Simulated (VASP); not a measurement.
# Re: self-consistent run

Re, P1 (no. 1), 36 atoms in the cell. PBE; PAW potentials Re (PBE set).

What the run is for: forces in a large cell; Cell repeated: 3 × 3 × 2.

## Input

INCAR:
```
SYSTEM = Re
  GGA = PE
  ISMEAR = 1
  SIGMA = 0.1
  LWAVE = .FALSE.
  LCHARG = .FALSE.
  ISIF = 2
  ISYM = 0
  PREC = Accurate
  LASPH = .TRUE.
  LREAL = .FALSE.
  ALGO = Normal
  EDIFF = 1E-6
  NELM = 120
  GGA_COMPAT = .FALSE.
  ENCUT = 360
  NSIM = 4
```

KPOINTS:
```
k-points
0
Gamma
  3 3 2
```

POSCAR:
```
Re
1.0
    8.2824000000      0.0000000000      0.0000000000
   -4.1412000000      7.1727688044      0.0000000000
    0.0000000000      0.0000000000      8.9164000000
Re
36
Direct
    0.2274050000      0.1102290000      0.3746890000
    0.2212810000      0.1084440000      0.8776100000
    0.2211400000      0.4407200000      0.3725380000
    0.2307410000      0.4501740000      0.8739890000
    0.2180900000      0.7839110000      0.3694140000
    0.2176130000      0.7731200000      0.8794440000
    0.5554040000      0.1096490000      0.3714790000
    0.5588170000      0.1106480000      0.8789570000
    0.5607010000      0.4496250000      0.3763730000
    0.5558040000      0.4417640000      0.8783970000
    0.5531010000      0.7734470000      0.3787920000
    0.5523170000      0.7817770000      0.8718190000
    0.8901240000      0.1164500000      0.3776710000
    0.8901450000      0.1103510000      0.8783770000
    0.8977070000      0.4529480000      0.3691810000
    0.8922100000      0.4444140000      0.8736170000
    0.8884650000      0.7784180000      0.3768220000
    0.8921080000      0.7827710000      0.8733340000
    0.1123490000      0.2294980000      0.1277320000
    0.1205720000      0.2294490000      0.6219690000
    0.1105820000      0.5524660000      0.1228630000
    0.1051940000      0.5537400000      0.6259740000
    0.1152100000      0.8888570000      0.1251390000
    0.1030130000      0.8798870000      0.6269000000
    0.4367300000      0.2219660000      0.1253360000
    0.4326360000      0.2246050000      0.6300670000
    0.4466460000      0.5544860000      0.1210370000
    0.4436370000      0.5577830000      0.6201410000
    0.4455020000      0.8822710000      0.1251500000
    0.4358940000      0.8870320000      0.6246380000
    0.7736490000      0.2209750000      0.1280320000
    0.7693980000      0.2154500000      0.6271690000
    0.7766050000      0.5540210000      0.1254710000
    0.7863070000      0.5601590000      0.6242630000
    0.7869830000      0.8954540000      0.1221840000
    0.7741360000      0.8832980000      0.6233460000
```

Commands:
```
cat potpaw_PBE.64/Re/POTCAR > POTCAR
mpirun -np 8 vasp_std > vasp.out
```

## Result

- Pressure (GPa): 5.87
- Gap on the mesh (eV): 0.000
- Fermi level (eV): 7.919

The largest force is 1.578 eV/A.

Limits: Only the k mesh 3 × 3 × 2 was run, so its error is untested.

VASP 6.6.1 took 224 s on 8 cores (Intel Xeon Platinum 8488C (Sapphire Rapids)), a shared host.
